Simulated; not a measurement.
Equation of state of bismuth, bcc

Theory: DFT, LDA (PW92), plane waves (420 eV) with PAW, scalar-relativistic. (PAW data from PBE, frozen cores regenerated.)

The cell is scaled uniformly from the relaxed one, with fractional coordinates and shape fixed. Energies are extrapolated to zero smearing, pressures are those at the given smearing. Magnetic state: spin not included.

| V (Å³/atom) | E − E₀ (meV/atom) | P (GPa) |
| --- | --- | --- |
| 25.873 | 105.4 | 10.77 |
| 27.049 | 43.5 | 6.33 |
| 28.225 | 10.3 | 2.81 |
| 29.401 | 0.1 | -0.01 |
| 30.577 | 8.3 | -2.29 |
| 31.753 | 31.9 | -4.14 |
| 32.929 | 67.8 | -5.61 |

Question: Fit a third-order Birch-Murnaghan equation.

Answer: V₀ = 29.42 Å³/atom, B₀ = 63 GPa, B₀′ = 4.2.

Time and hardware: 7 timed runs behind this took 0.91 to 1.6 s of wall time each (median 0.96 s), on 2 threads (processor not recorded). The program was a development build.
